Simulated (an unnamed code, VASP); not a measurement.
## N in VASP and in the unnamed code

```
N
1.0
     8.86210    0.00000    0.00000
     0.00000    8.86210    0.00000
     0.00000    0.00000    8.86210
N
24
Direct
  0.14423 0.36989 0.31169
  0.18136 0.38013 0.19333
  0.91340 0.05991 0.20678
  0.84886 0.97416 0.26982
  0.78261 0.62434 0.52847
  0.86163 0.62213 0.43237
  0.12549 0.95848 0.53544
  0.13662 0.83746 0.56287
  0.73358 0.89356 0.89435
  0.80815 0.90077 0.79508
  0.43358 0.63637 0.35610
  0.42685 0.73174 0.27632
  0.70662 0.30047 0.74202
  0.80064 0.26359 0.66940
  0.85450 0.53770 0.04948
  0.91223 0.55299 0.94031
  0.57979 0.29377 0.16322
  0.61703 0.31467 0.28009
  0.49610 0.00371 0.60177
  0.52716 0.02095 0.48252
  0.46415 0.58185 0.91745
  0.43507 0.59437 0.79713
  0.16536 0.83671 0.01770
  0.20840 0.92259 0.93854
```

Alike in both runs: functional PBE; dispersion D3(BJ); k mesh 1 × 1 × 1; occupations fermi-dirac, width 0.05 eV; no spin polarisation.

The unnamed code relaxed the structure, and its values are those at the end. VASP's run is a single point on that final structure, the one shown.

|  | VASP | unnamed code |
| --- | --- | --- |
| version | VASP 6.6.1 | unnamed code |
| potentials or method | VASP PAW PBE potentials, release 64 (N) | scalar-relativistic, plane waves, PAW |
| plane-wave cutoff (eV) | 520 | 420 |
| valence electrons in the cell | 120 | 120 |

The unnamed code gave:

- rms of the force components (eV/Å): 0.082
- dispersion energy (meV/atom): -41.6

Q: What did VASP give for the same quantities?

A: rms of the force components (eV/Å): 0.922; dispersion energy (meV/atom): -41.6.

One of these differences is far larger than is usual between the two programs; its cause wasn't traced.

Caveats: the standard files for N, O and F lose accuracy on very short bonds. PBE gaps usually lie below the measured ones, often by a third to a half.

How long it took:

- unnamed code: 49 s of wall time on 1 thread of an Arm Neoverse V2, started by `dft run input.yaml --threads 1 --pin off --max-ram 3072MiB --backend cpu --events-out ev --progress --plain --runs-dir out`.

Each run was timed once on a shared host, so it is rough. The unnamed code's time covers its whole relaxation, of 15 steps. The unnamed code was a development build.
